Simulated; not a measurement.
**Relaxing BiCl3**

Computed with an electronic-structure code, DFT PBE, scalar-relativistic, plane waves, PAW. Cutoff 420 eV, Γ-centred k mesh, Gaussian smearing, no spin polarisation in the final step.

BiCl3 was placed on the AlF3 structure type (R-3c, No. 167), with Bi in place of Al, Cl in place of F, at a guessed volume.

```xyz
8
Lattice="3.3993 1.9626 5.7206 -3.3993 1.9626 5.7206 0.0000 -3.9252 5.7206" Properties=species:S:1:pos:R:3 pbc="T T T"
Bi    0.0000    0.0000    8.5810
Bi    0.0000    0.0000    0.0000
Cl   -0.4929   -1.9626    7.1508
Cl    1.9461    0.5544    7.1508
Cl   -1.4532    1.4082    7.1508
Cl    0.4929    1.9626   10.0111
Cl   -1.9461   -0.5544   10.0111
Cl    1.4532   -1.4082   10.0111
```

Cell and atoms relax at zero pressure; the relaxation can't lower the symmetry of the start. After a coarse first stage the cell is made exact in the group found at 0.06 Å.

Formation energies are uncorrected and refer to the elements' standard structures at the same level (Cl₂ as a molecule).

Q: Which crystal results?

A: It keeps R-3c (No. 167). The result has the AlF3 structure. Conventional cell: a = 6.838 Å, c = 18.786 Å. Around Bi lie 6 Cl at 2.75 Å; Cl is coordinated by 2 Bi at 2.75 Å.

```cif
data_structure
_symmetry_space_group_name_H-M 'R-3c:H'
_symmetry_Int_Tables_number 167
_cell_length_a 6.8384
_cell_length_b 6.8384
_cell_length_c 18.7858
_cell_angle_alpha 90.000
_cell_angle_beta 90.000
_cell_angle_gamma 120.000
_cell_volume 760.79
loop_
_atom_site_label
_atom_site_type_symbol
_atom_site_symmetry_multiplicity
_atom_site_Wyckoff_symbol
_atom_site_fract_x
_atom_site_fract_y
_atom_site_fract_z
_atom_site_occupancy
Bi1 Bi 6 b 0.66667 0.33333 0.33333 1
Cl1 Cl 18 e 0.33967 0.00000 0.25000 1
```

Q: What are its volume, energy, density and gap?

A: The volume per atom is 31.70 Å³, the density is 4.13 g/cm³ and the energy over the elements is -1.011 eV/atom. The gap on the 6×6×6 mesh is 2.28 eV.

The final run used a 6×6×6 mesh on its 8-atom cell and 0.02 eV smearing. Spin–orbit coupling is left out. Symmetry constrained the relaxation, so the result can be a saddle point. The steps took about 110 core-seconds in all.

Cost: 3 runs of about 1.9 core-minutes in all, on Arm Neoverse V1 (shared hosts).